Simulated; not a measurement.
**Two states of CsMnF3**

```yaml
crystal:
  lattice:
    - [0.00000, 4.26699, 4.26699]
    - [4.26699, 0.00000, 4.26699]
    - [4.26699, 4.26699, 0.00000]
  atoms:
    - { symbol: Mn, position: [0.00000, 0.00000, 0.00000] }
    - { symbol: Mn, position: [0.50000, 0.50000, 0.50000] }
    - { symbol: F, position: [0.75000, 0.25000, 0.25000] }
    - { symbol: F, position: [0.25000, 0.75000, 0.75000] }
    - { symbol: F, position: [0.25000, 0.75000, 0.25000] }
    - { symbol: F, position: [0.75000, 0.25000, 0.75000] }
    - { symbol: F, position: [0.25000, 0.25000, 0.75000] }
    - { symbol: F, position: [0.75000, 0.75000, 0.25000] }
    - { symbol: Cs, position: [0.25000, 0.25000, 0.25000] }
    - { symbol: Cs, position: [0.75000, 0.75000, 0.75000] }
```

The numbers come from plane-wave PAW DFT: PBE, with U_eff = 5.52 eV on Mn d (all-electron-ortho-atomic projectors), 420 eV, 5×5×5 Γ-centred k points, gaussian occupations (width 0.0227 eV). Nothing was relaxed.

State A: Mn1 up, Mn2 down (collinear spin). State B: Mn1 up, Mn2 up (collinear spin).

Which state is lower, and how do they differ?

State A is lower by 3.2 meV an atom at zero smearing.

```json
{"state": "A", "free energy (meV/atom)": "0.0", "largest moment in a small sphere (μB)": "4.26", "net moment (μB/cell)": "0.00", "gap on mesh (eV)": "5.49", "pressure (GPa)": "7.3", "largest force (eV/Å)": "0.00"}
{"state": "B", "free energy (meV/atom)": "3.2", "largest moment in a small sphere (μB)": "4.28", "net moment (μB/cell)": "10.00", "gap on mesh (eV)": "3.86", "pressure (GPa)": "7.5", "largest force (eV/Å)": "0.00"}
```

Origin: a known structure type with other elements, at an estimated volume, so it need not be a known compound. Caveats: an odd or shifted mesh can miss the band edges, so this level's true gap may be smaller.

Time and hardware: of two timed runs behind this (inputs of 10 atoms), the shorter took 33 s of wall time and the longer 45 s, on 2 threads (processor not recorded). Launch command: `dft run input.yaml --threads 2 --pin off --max-ram 5120MiB --backend cpu --events-out ev --progress --plain --runs-dir out`. The program was a development build.
